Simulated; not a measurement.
**Screened interactions on the Tm 4f shell in KTmS₂ (constrained RPA)**

```xyz
4
Lattice="2.0039 1.1569 7.2012 -1.9843 1.1766 7.1927 0.0268 -2.3068 7.1927" Properties=species:S:1:pos:R:3 pbc="T T T"
K     0.0232    0.0134   10.7933
Tm    0.0000    0.0000    0.0000
S     0.0078    0.0045    5.7436
S     0.0386    0.0223   15.8430
```

Static constrained RPA on plane waves and PAW, scalar-relativistic, on a state without spin or U. Transitions among the bands of the window are left out of the screening, since a model of those bands treats them itself; v1 is the nominal top filled band and c1 the next. U, U′ and J are Kanamori averages: repulsion in one orbital, between two orbitals, and their exchange.

(1) How large are U and J on the Tm 4f shell, bare and screened?

## Answers

(1) 
```
functional  cutoff (eV)    model     window  screening to  empty bands  k and q mesh  U (eV)  U′ (eV)  J (eV)  bare U (eV)  bare J (eV)
       PBE          420  f and p  v12 to c1        100 eV          181         4×4×4   10.41     8.72    0.79        34.53         0.94
       LDA          420  f and p  v12 to c1        100 eV          181         4×4×4   10.12     8.44    0.79        34.49         0.94
```

Screening cuts U from 34.5 to 10.4 eV, but J only from 0.94 to 0.79 eV (PBE, f and p model): exchange comes from the aspherical part of the shell's charge, which the surroundings hardly screen. Going from PBE to LDA changes U by -0.29 eV in the f and p model. Of 4 runs of this kind 2 are left out: 2 are in doubt (orbitals that fit the window loosely, a window with nothing to leave out or a known fault).

Caveats: coarse k-point mesh; it rests on a state without spin or U, which isn't the ground state of the open shell; no bound on the sum over bands; the cell was built on a prototype listed for this compound, which may not be its ambient form.

The bare repulsion is large because the 4f shell of a late lanthanide is contracted: the nuclear charge rises along the series, and 4f electrons shield one another poorly. Screening removes more than two thirds of it, yet the remaining U of over 10 eV is well above the values usually applied to lanthanide 4f shells alone. The choice of model probably explains much of this. With the sulfur p bands in the window, charge transfer between ligand and 4f shell is left for the model to treat and doesn't reduce U. The value therefore belongs to a Hamiltonian with explicit p states, and using it as an f-only correction would count too little screening.

The two functionals give almost the same bare U and identical J, so the orbitals hardly differ in extent. The lower screened U in LDA thus points to slightly stronger screening by the remaining transitions. These parameters support a picture of strongly correlated, localised 4f electrons, but don't by themselves establish the band gap or the magnetic order.

Wall times with 4 atoms in the input: LDA single point, 3.9 min; PBE single point, 4.1 min. They ran on 4 threads of Intel Xeon Platinum 8488C (Sapphire Rapids). Launch command: `dft run input.yaml --threads 4 --pin off --max-ram 6144MiB --backend cpu --events-out ev --progress --plain --runs-dir out`. The times give a sense of scale, and aren't a controlled comparison. The hosts were shared with other jobs. The program was a development build.
